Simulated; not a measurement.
# 193Ir nuclear quadrupole resonance in IrO₂ under strain

Cell: a COD entry, relaxed with PBE at fixed cell and then changed (z compressed by 3 %, ions relaxed).

```
Ir O
1.0
     4.49900    0.00000    0.00000
     0.00000    4.49900    0.00000
     0.00000    0.00000    3.05162
Ir O
2 4
Direct
  0.00000 0.00000 0.00000
  0.50000 0.50000 0.50000
  0.30506 0.30506 0.00000
  0.19494 0.80506 0.50000
  0.69494 0.69494 0.00000
  0.80506 0.19494 0.50000
```

Atom numbers follow the list; atoms alike are taken as one site, whose name carries the number of the first.

Method: Kohn–Sham DFT, PBE, plane waves and PAW, scalar-relativistic, collinear spin, 420 eV cutoff, Γ-centred 10×10×15 k-points, Fermi–Dirac smearing 0.05 eV. Start moments as typed (μB): 1 on each Ir, none on the rest.

193Ir: I = 3/2, Q = 751.0 mb (year-2017 value). Static lattice, zero field.

**Question.** Predict the zero-field 193Ir lines of each site.

**Answer.** For I = 3/2 there is one line, ν = (|C_Q|/2)(1 + η²/3)^½.

```csv
site,atoms,V_zz (10²¹ V/m²),C_Q (MHz),η,line frequencies (MHz)
Ir,"1, 2",-15.93,-289,0.26,146.2
```

**Question.** And for 191Ir (I = 3/2, Q = 816.0 mb) on Ir?

**Answer.** C_Q scales with Q to -314 MHz, with lines at 158.8 MHz.

The run finds no gap above 0.1 eV (a metal, or nearly one), so the gradients can move by 10 % or more with the k-mesh. Spin–orbit coupling is left out, which by the program's warning shifts gradients at and beside heavy atoms such as Ir by some per cent, and by up to a factor of two. Semilocal functionals can leave a metal where correlation in the d or f shell opens a gap in the real compound, and that would change the values at and beside Ir. At this changed cell the PBE pressure is 19 GPa. The start moments die out, and the run ends without spin.

Cost: the run behind this (6 atoms in its input) took 56 s on one thread of Intel Xeon 6975P-C (Granite Rapids), with a peak memory of 0.95 GiB. Command: `dft run input.yaml --threads 1 --pin off --max-ram 3072MiB --backend cpu --events-out ev --progress --plain --runs-dir out`. The host was shared with other jobs. The program was a development build.
